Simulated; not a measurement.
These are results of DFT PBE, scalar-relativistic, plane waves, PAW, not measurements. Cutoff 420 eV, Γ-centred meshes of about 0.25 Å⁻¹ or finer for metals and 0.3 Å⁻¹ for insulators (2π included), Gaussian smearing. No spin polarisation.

All energies are static (0 K, no zero-point motion).

Compare these two cells of ScAsSe₄, each relaxed at this level.

A. Space group Cmcm (No. 63), orthorhombic, a = 7.193 Å, b = 11.128 Å, c = 8.016 Å. Sc is surrounded by 6 Se at 2.67–2.72 Å; around As lie 4 Se at 2.36–2.48 Å; around Se on its first site lie 1 As at 2.36 Å and 1 Sc at 2.67 Å; Se on its second site has 1 As at 2.48 Å and 2 Sc at 2.72 Å.

B. Space group I4_1/a (No. 88), tetragonal, a = 6.276 Å, c = 14.441 Å. Around Sc lie 8 Se at 2.75–2.90 Å; around As lie 4 Se at 2.52 Å; around Se lie 1 As at 2.52 Å and 2 Sc at 2.75–2.90 Å.

Question: Which is lower in energy, and by how much?

Answer: A is lower, by 11 meV/atom. A has space group Cmcm (No. 63), 26.7 Å³/atom and no gap on its mesh; B has space group I4_1/a (No. 88), 23.7 Å³/atom and no gap. Counting Se atoms around As and Sc (those within 1.25 times the shortest such distance or 1.15 times the sum of covalent radii, 1.27 where that leaves under three), A has Sc 6, As 4 and B has Sc 8, As 4. The lower one is the more open, so pressure narrows the difference. Both come from trial cells of a structure search, whose lowest cell (P1, 28.1 Å³/atom) lies 166 meV/atom below the lower of the two.

For metals, differences of a few meV/atom aren't resolved. Trial moments fell under 0.15 μB along the way in Cmcm and I4_1/a; another start might hold them. Cells relaxed within their symmetry can be saddle points. Some structure types and database cells were kept out of the candidates from the start, so a known form may be missing.

Wall times, where recorded: PBE single point (2 runs, 12 atoms), 60 to 69 s each; PBE cell relaxation (3 runs, 6 to 12 atoms), 4.4 to 6.9 min each. They ran on one thread of Intel Xeon 6975P-C (Granite Rapids). Launch command: `dft run input.yaml --threads 1 --pin off --max-ram 2560MiB --backend cpu --events-out ev --progress --plain --runs-dir out`. This isn't a like-for-like benchmark. The hosts were shared with other jobs. The program was a development build.
